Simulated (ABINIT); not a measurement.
# ZrGe (P4/nmm) in ABINIT: single point with LDA-PZ

Aim: the single point of ZrGe with LDA-PZ.

Program: ABINIT 10.8.3 (patched build). These are calculated values, not measurements. Logs are shortened: lines on timing, memory, paths and dates and some standing lists are left out, and cuts for length are marked. The log counts tension as positive stress, the text compression.

## (1) The structure

Symmetry: P4/nmm, No. 129, tetragonal system. The conventional cell has a = 3.662 Å, b = 3.662 Å, c = 5.443 Å, α = 90.00°, β = 90.00°, γ = 90.00°. Zr (site symmetry 4mm) has 4 Ge at 2.38 Å as nearest neighbours. Ge (site symmetry -4m2) has 4 Zr at 2.38 Å and 4 Ge at 2.59 Å as nearest neighbours.

The cell was built by a generator and needn't be a form met in nature.

## (2) Single point, LDA-PZ

Input file run.abi:

```
pp_dirpath "./"
pseudos "Zr.hgh, Ge.hgh"

acell 3.66221107 3.66221107 5.44279804 Angstrom
rprim
     1.0000000000     0.0000000000     0.0000000000
     0.0000000000     1.0000000000     0.0000000000
     0.0000000000     0.0000000000     1.0000000000
ntypat 2
znucl 40 32
natom 4
typat 1 1 2 2
xred
     0.0000000000     0.5000000000     0.7208167300
     0.5000000000     0.0000000000     0.2791832700
     0.0000000000     0.0000000000     0.0000000000
     0.5000000000     0.5000000000     0.0000000000

ecut 18.0

kptopt 1
ngkpt 5 5 4
nshiftk 1
shiftk 0.0 0.0 0.0

ixc 2

nband 12
occopt 3
tsmear 0.05 eV

nstep 100
tolvrs 1.0e-10

iomode 3
prtwf 0
prteig 0
prtebands 0
prtden 1
prtvha 1
prtvclmb 1
prtpot 1
prtelf 1
```

Potentials or basis: HGH LDA.

Launch:

```sh
abinit run.abi > log 2>&1
```

run.abo:

```text
.Version 10.8.3 of ABINIT
 Symmetries : space group P4/n m m (#129); Bravais tP (primitive tetrag.)
================================================================================
 Values of the parameters that define the memory need of the present run
     intxc =       0    ionmov =       0      iscf =       7    lmnmax =       7
     lnmax =       7     mgfft =      40  mpssoang =       3    mqgrid =    3001
     natom =       4  nloc_mem =       1    nspden =       1   nspinor =       1
    nsppol =       1      nsym =      16    n1xccc =       0    ntypat =       2
    occopt =       3   xclevel =       1
       mpw =        1813          nfft =       36000          nkpt =          18
================================================================================
================================================================================

--------------------------------------------------------------------------------
------------- Echo of variables that govern the present computation ------------
--------------------------------------------------------------------------------
 -outvars: echo values of preprocessed input variables --------
            acell      6.9205759376E+00  6.9205759376E+00  1.0285397654E+01 Bohr
              amu      9.12240000E+01  7.26100000E+01
             ecut      1.80000000E+01 Hartree
              ixc           2
         kptrlatt        5    0    0      0    5    0      0    0    4
          kptrlen      3.46028797E+01
            natom           4
            nband          12
            ngfft          30      30      40
             nkpt          18
            nstep         100
             nsym          16
           ntypat           2
           occopt           3
        prtebands           0
           prteig           0
           prtelf           1
           prtpot           1
         prtvclmb           1
           prtvha           1
            prtwf           0
          spgroup         129
           tolvrs      1.00000000E-10
           tsmear      1.83746611E-03 Hartree
            typat      1  1  2  2
           xangst      0.0000000000E+00  1.8311055350E+00  3.9232598852E+00
                       1.8311055350E+00  0.0000000000E+00  1.5195381548E+00
                       0.0000000000E+00  0.0000000000E+00  0.0000000000E+00
                       1.8311055350E+00  1.8311055350E+00  0.0000000000E+00
            xcart      0.0000000000E+00  3.4602879688E+00  7.4138867039E+00
                       3.4602879688E+00  0.0000000000E+00  2.8715109504E+00
                       0.0000000000E+00  0.0000000000E+00  0.0000000000E+00
                       3.4602879688E+00  3.4602879688E+00  0.0000000000E+00
             xred      0.0000000000E+00  5.0000000000E-01  7.2081673000E-01
                       5.0000000000E-01  0.0000000000E+00  2.7918327000E-01
                       0.0000000000E+00  0.0000000000E+00  0.0000000000E+00
                       5.0000000000E-01  5.0000000000E-01  0.0000000000E+00
[... 145 lines left out ...]
    1       0.000000000000      0.000000000000      1.374545413099
    2       0.000000000000      0.000000000000     -1.374545413099
    3       0.000000000000      0.000000000000      0.000000000000
    4       0.000000000000      0.000000000000      0.000000000000

 cartesian coordinates (angstrom) at end:
    1      0.00000000000000     1.83110553500000     3.92325988524321
    2      1.83110553500000     0.00000000000000     1.51953815475679
    3      0.00000000000000     0.00000000000000     0.00000000000000
    4      1.83110553500000     1.83110553500000     0.00000000000000

 cartesian forces (hartree/bohr) at end:
    1     -0.00000000000000    -0.00000000000000    -0.13364047354397
    2     -0.00000000000000    -0.00000000000000     0.13364047354397
    3     -0.00000000000000    -0.00000000000000    -0.00000000000000
    4     -0.00000000000000    -0.00000000000000    -0.00000000000000
 frms,max,avg= 5.4558495E-02 1.3364047E-01   0.000E+00  0.000E+00  0.000E+00 h/b

 cartesian forces (eV/Angstrom) at end:
    1     -0.00000000000000    -0.00000000000000    -6.87206945280646
    2     -0.00000000000000    -0.00000000000000     6.87206945280646
    3     -0.00000000000000    -0.00000000000000    -0.00000000000000
    4     -0.00000000000000    -0.00000000000000    -0.00000000000000
 frms,max,avg= 2.8055106E+00 6.8720695E+00   0.000E+00  0.000E+00  0.000E+00 e/A
 length scales=  6.920575937568  6.920575937568 10.285397654228 bohr
              =  3.662211070000  3.662211070000  5.442798040000 angstroms
 Fermi (or HOMO) energy (hartree) =   0.25823   Average Vxc (hartree)=  -0.35330
 Eigenvalues (hartree) for nkpt=  18  k points:
 kpt#   1, nband= 12, wtk=  0.01000, kpt=  0.0000  0.0000  0.0000 (reduced coord)
  -0.20772    0.04675    0.08165    0.10043    0.10043    0.17613    0.19086    0.31231
   0.31231    0.31740    0.32514    0.32822
      occupation numbers for kpt#   1
   2.00000    2.00000    2.00000    2.00000    2.00000    2.00000    2.00000    0.00000
   0.00000    0.00000    0.00000    0.00000
 prteigrs : prtvol=0 or 1, do not print more k-points.

--- !EnergyTerms
iteration_state     : {dtset: 1, }
comment             : Components of total free energy in Hartree
kinetic             :  1.03157376564314E+01
hartree             :  1.76256162431486E+00
xc                  : -4.79662166519424E+00
Ewald energy        : -1.64147128766226E+01
psp_core            :  1.05663025436717E+00
local_psp           : -5.18364752014147E+00
non_local_psp       : -7.72297306060933E-01
internal            : -1.40323498329058E+01
'-kT*entropy'       : -1.19870237880350E-03
total_energy        : -1.40335485352846E+01
total_energy_eV     : -3.81872309595351E+02
band_energy         :  1.63061150478945E+00
...

 Cartesian components of stress tensor (hartree/bohr^3)
  sigma(1 1)= -1.07807611E-03  sigma(3 2)=  0.00000000E+00
  sigma(2 2)= -1.07807611E-03  sigma(3 1)=  0.00000000E+00
  sigma(3 3)= -1.22556802E-03  sigma(2 1)=  0.00000000E+00

-Cartesian components of stress tensor (GPa)         [Pressure=  3.3165E+01 GPa]
- sigma(1 1)= -3.17180941E+01  sigma(3 2)=  0.00000000E+00
- sigma(2 2)= -3.17180941E+01  sigma(3 1)=  0.00000000E+00
- sigma(3 3)= -3.60574561E+01  sigma(2 1)=  0.00000000E+00

== END DATASET(S) ==============================================================
================================================================================

 -outvars: echo values of variables after computation  --------
            acell      6.9205759376E+00  6.9205759376E+00  1.0285397654E+01 Bohr
           etotal     -1.4033548535E+01
            fcart     -0.0000000000E+00 -0.0000000000E+00 -1.3364047354E-01
                      -0.0000000000E+00 -0.0000000000E+00  1.3364047354E-01
                      -0.0000000000E+00 -0.0000000000E+00 -0.0000000000E+00
                      -0.0000000000E+00 -0.0000000000E+00 -0.0000000000E+00
           strten     -1.0780761058E-03 -1.0780761058E-03 -1.2255680218E-03
                       0.0000000000E+00  0.0000000000E+00  0.0000000000E+00
           xangst      0.0000000000E+00  1.8311055350E+00  3.9232598852E+00
                       1.8311055350E+00  0.0000000000E+00  1.5195381548E+00
                       0.0000000000E+00  0.0000000000E+00  0.0000000000E+00
                       1.8311055350E+00  1.8311055350E+00  0.0000000000E+00
             xred      0.0000000000E+00  5.0000000000E-01  7.2081673000E-01
                       5.0000000000E-01  0.0000000000E+00  2.7918327000E-01
                       0.0000000000E+00  0.0000000000E+00  0.0000000000E+00
                       5.0000000000E-01  5.0000000000E-01  0.0000000000E+00
 Calculation completed.
```

It took 16 s on 1 thread of AMD EPYC 7R43 (Zen 3), shared host; peak memory 0.06 GiB.

Results:

- Free energy: -381.8723 eV
- Pressure: 33.2 GPa
- Largest force: 6.872 eV/Å
- Band gap on the k mesh: none (metal or under the smearing width)
- Valence electrons inside the program's atomic spheres: Zr 1.35; Ge 2.00

Forces in eV/Å, atoms in the order of the input:
```
Zr   0.000  0.000 -6.872
Zr   0.000  0.000  6.872
Ge   0.000  0.000  0.000
Ge   0.000  0.000  0.000
```

Levels at points of the mesh, in eV from the Fermi level:
```tsv
k point	band 4	band 5	band 6	band 7	band 8	band 9	band 10	band 11	band 12
(0.00, 0.00, 0.00)	-4.29	-4.29	-2.23	-1.83	1.47	1.47	1.61	1.82	1.90
(0.00, 0.00, 0.50)	-4.22	-4.22	-2.92	-1.04	0.08	0.38	0.38	2.46	2.51
```

Caveat: the pressure on the cell as given is tens of GPa; HGH potentials are hard and often keep d shells in the core, so these values are rough; forces of over 1 eV/Å show positions far from the minimum, so gaps and moduli don't describe the material at rest.
